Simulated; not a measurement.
## ZrS: pressure as volume per atom varies

Plane-wave density functional theory, PAW datasets, Gaussian smearing 0.05 eV: one cell in which all forces lie under 0.002 eV/angstrom; stress (xx yy zz yz xz xy) and pressure positive in compression; site moments are of spin alone; formation energy from the elements run alike, uncorrected. The results are calculated, by an electronic-structure code.

Cell of the first row (space group Fm-3m, No. 225):
```
ZrS
1.0
      0.0000     2.5787     2.5787
      2.5787     0.0000     2.5787
      2.5787     2.5787     0.0000
Zr S
1 1
Direct
  0.50000 0.50000 0.50000
  0.00000 0.00000 0.00000
```

Settings of every row: paw set soft_2; functional PBE; spin treatment spin-orbit; moment partition gaussian weights; spin axis none; wave cutoff 420 eV; k mesh 12x12x12; SCF start atoms; lower state search light; symmetry use detected.

Atom first moment, atom hubbard u: 0 on all atoms.

```
row  volume per atom (Å³)  pressure (GPa)
  1                17.148            5.86
  2                17.506            2.72
  3                17.849            0.01
  4                17.863           -0.09
  5                17.957           -0.78
  6                 18.22               ?
  7                18.577           -4.87
  8                19.113           -7.82
```

Question: what pressure should row 6 give?

Worked fit of pressure. Take u = (V_r/V)^(2/3) − 1 with V_r = 17.863 Å³ an atom, which is twice the finite (Eulerian) strain; such expansions in the strain, on which the Birch-Murnaghan equation of state is built, carry the rest volume and the bulk modulus. The shown rows have u = 0.02761, 0.01355, 0.00052, 0, -0.00349, -0.02579, -0.04409. Least squares give pressure = −0.091 + 199.71 × u + 566 × u² + 281 × u³ GPa; a parabola predicts inner rows, each left out in turn, worse (root mean square 0.0041 against 0.0021 GPa). All shown rows lie on it to the printed digit. The pressure vanishes at u = 0.0005, or V = 17.85 Å³ an atom, and there the bulk modulus at fixed shape and fractions is B = −V dP/dV = (2/3)(1 + u) dP/du = 134 GPa. The withheld row has u = -0.01311, so the fit gives −0.091 + 199.71 × (-0.01311) + 566 × (-0.01311)² + 281 × (-0.01311)³ = -2.61 GPa.

The calculation gave -2.62 GPa. The fit lies 0.01 GPa (0.073 % of the column's range) above it, one unit of the last digit.

Timing: 8 timed runs behind this (PBE single point with spin-orbit coupling; inputs of 2 atoms) took 4.3 to 6 s of wall time each (median 4.9 s), on 4 threads of Arm Neoverse V1 or Arm Neoverse V2. Launch command: `dft run input.yaml --threads 4 --pin off --max-ram 7168MiB --backend cpu --events-out ev --progress --plain --runs-dir out`. The hosts were shared, and the program was a development build.
